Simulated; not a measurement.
Pressure against volume: PtS

Space group F-43m (No. 216). a = 5.415 Å, b = 5.415 Å, c = 5.415 Å, α = 90.00°, β = 90.00°, γ = 90.00°
```csv
atom,site,symmetry,x,y,z
Pt,4a,-43m,0.0000,0.0000,0.0000
S,4d,-43m,0.2500,0.2500,0.7500
```

The runs use the primitive cell with vectors (0.000, 2.707, 2.707), (2.707, 0.000, 2.707), (2.707, 2.707, 0.000) Å, to which the k mesh refers.

The cell was built from the zincblende type and relaxed in the same program, and has space group F-43m; it needn't be a known or the stable phase.

No spin–orbit coupling, which matters for the heavy atoms here.

Methods: DFT, PBE, all-electron LAPW, scalar-relativistic; DFT, PBE, PAW with the program's default frozen-core files, scalar-relativistic.

For LAPW: a Γ-centred 12×12×12 k mesh, Fermi–Dirac smearing of 0.03 eV, basis error target 0.5 meV/atom, no spin polarisation. PAW takes a cutoff of 420 eV at this cell. The runs share mesh, smearing and spin set-up. Plane-wave (PAW) pressures include the program's estimate of the Pulay term.

The cell above is scaled evenly, with fractional coordinates and shape held.

(1) Estimate the equilibrium volume and bulk modulus that full-potential LAPW gives for this fixed shape.

## Answers

(1) V0 = 19.86 Å³/atom, B0 = 115 GPa, B0′ = 5.1, from a third-order Birch–Murnaghan fit to these pressures:
```json
{"V/V(cell)": "0.9405", "V (Å³/atom)": "18.665", "P, LAPW (GPa)": "8.37", "P, PAW (GPa)": "8.31", "free energy over the lowest listed, PAW (meV/atom)": "28.9"}
{"V/V(cell)": "0.9700", "V (Å³/atom)": "19.250", "P, LAPW (GPa)": "3.89", "P, PAW (GPa)": "3.83", "free energy over the lowest listed, PAW (meV/atom)": "6.9"}
{"V/V(cell)": "1.0000", "V (Å³/atom)": "19.846", "P, LAPW (GPa)": "0.08", "P, PAW (GPa)": "0.02", "free energy over the lowest listed, PAW (meV/atom)": "0.0"}
{"V/V(cell)": "1.0300", "V (Å³/atom)": "20.441", "P, LAPW (GPa)": "-3.09", "P, PAW (GPa)": "-3.14", "free energy over the lowest listed, PAW (meV/atom)": "6.0"}
{"V/V(cell)": "1.0600", "V (Å³/atom)": "21.037", "P, LAPW (GPa)": "-5.72", "P, PAW (GPa)": "-5.77", "free energy over the lowest listed, PAW (meV/atom)": "22.7"}
```

Run times: 10 timed runs behind this (inputs of 2 atoms) took 4.2 to 35 s of wall time each (median 26 s), on one thread (processor not recorded). The program was a development build.
